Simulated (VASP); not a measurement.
**From VASP inputs to the unnamed code: AlP (distorted zincblende)**

INCAR

```
NSW = 0
ENCUT = 520
PREC = Accurate
IBRION = -1
LWAVE = .FALSE.
ISMEAR = -1
GGA = CA
ISIF = 2
NBANDS = 11
LREAL = .FALSE.
NELM = 120
LCHARG = .FALSE.
LASPH = .TRUE.
EDIFF = 1E-7
SIGMA = 0.02
```

KPOINTS

```
KPOINTS created by Atomic Simulation Environment
0
Gamma
8 8 8
0 0 0
```

POSCAR

```
Al P
 1.0000000000000000
     0.0714000000000000    2.7547000000000001    2.6848999999999998
     2.7665999999999999    0.0436000000000000    2.7126999999999999
     2.7705000000000002    2.7863000000000002    0.0397000000000000
 Al  P
   1   1
Cartesian
  5.5983651600000002  5.5420505400000000  5.3945016900000002
  1.3164478799999999  1.3519490000000001  1.2853252399999999
```

VASP ran with the recommended LDA PAW datasets (8 valence electrons in the cell).

Write an unnamed-code input for this cell and level of theory.



```yaml
crystal:
  lattice:
    - [0.0714, 2.7547, 2.6849]
    - [2.7666, 0.0436, 2.7127]
    - [2.7705, 2.7863, 0.0397]
  atoms:
    - { symbol: Al, position: [0.986, 0.9981, 0.9986] }
    - { symbol: P, position: [0.244, 0.2288, 0.2404] }
kpoints:
  mp_grid: { grid: [8, 8, 8] }
hamiltonian:
  xc: lda
scf:
  occupations: { method: fermi_dirac, width: 0.02 }
  n_extra_bands: 4
output:
  forces: true
  stress: true
  eigenvalues: true
```

Other inputs would serve too.

|  | VASP | unnamed code |
| --- | --- | --- |
| gap between bands v and c on the k mesh | 1.04 eV | 1.05 eV |
| least direct gap on the k mesh | 2.88 eV | 2.86 eV |
| pressure | -0.1 GPa | -0.1 GPa |
| largest force | 0.76 eV/Å | 0.76 eV/Å |

Datasets and cutoffs are each program's own. VASP's cell holds 8 valence electrons and the unnamed code's 8. LDA means the Perdew–Zunger form with relativistic exchange in VASP and the Perdew–Wang form in the unnamed code. The unnamed code's stress includes a Pulay correction; VASP's doesn't.

The LDA single point behind this (2 atoms in its input) needed 95 s (wall time) on one MPI rank of Intel Xeon Platinum 8488C. Command: `mpirun -np 1 vasp_std`. The host was shared, so the time is rough.
